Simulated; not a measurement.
An ordered 6-atom cell of LaSc2N3 on the rocksalt lattice (I4/mmm), relaxed with r2SCAN. It is tetragonal, I4/mmm (No. 139); a = 3.438 Å, c = 14.409 Å in the conventional setting, 14.19 Å³ an atom. Around Sc lie 6 N at 2.09–2.55 Å; around N lie 5 Sc at 2.09–2.43 Å and 1 La at 2.57 Å; around N lie 4 La at 2.43 Å and 2 Sc at 2.55 Å; around La lie 6 N at 2.43–2.57 Å.

The questions ask for values computed with an electronic-structure code on this geometry. The calculation is non-magnetic, and the structure need not be a phase that has been made.

Given (10×10×10 mesh): PBE gives no gap: the lowest nominally empty band dips 0.61 eV below the top of the last filled one (its bottom at M, the top at X), so the cell is a metal or semimetal at this level.

Question: How does the gap change from PBE to PBE+SOC (10×10×10)?

Answer: PBE+SOC gives no gap: the lowest nominally empty band dips 0.55 eV below the top of the last filled one (its bottom at M, the top at P), so the cell is a metal or semimetal at this level.

Question: Estimate the gap with r2SCAN on 10×10×10.

Answer: r2SCAN gives no gap: the lowest nominally empty band dips 0.46 eV below the top of the last filled one (its bottom at M, the top at X), so the cell is a metal or semimetal at this level.

Question: What do these levels agree on?

Answer: No level opens a gap, but no hybrid is among them, and semilocal functionals can close a real gap.

Only the levels marked +SOC include spin-orbit coupling.

Run times: 5 timed runs behind this (inputs of 6 atoms) took 9.2 to 71 s of wall time each (median 15 s), on 2 threads of AMD EPYC 7R13 (Zen 3), plus one NVIDIA H100 GPU for one of the runs. For example: PBE band structure, 9.2 s on 2 threads; r2SCAN single point, 15 s on 2 threads; r2SCAN relaxation, 70 s on 2 threads; PBE relaxation, 71 s on 2 threads. Each time covers all that its run computed. The hosts were shared with other jobs. The program was a development build.
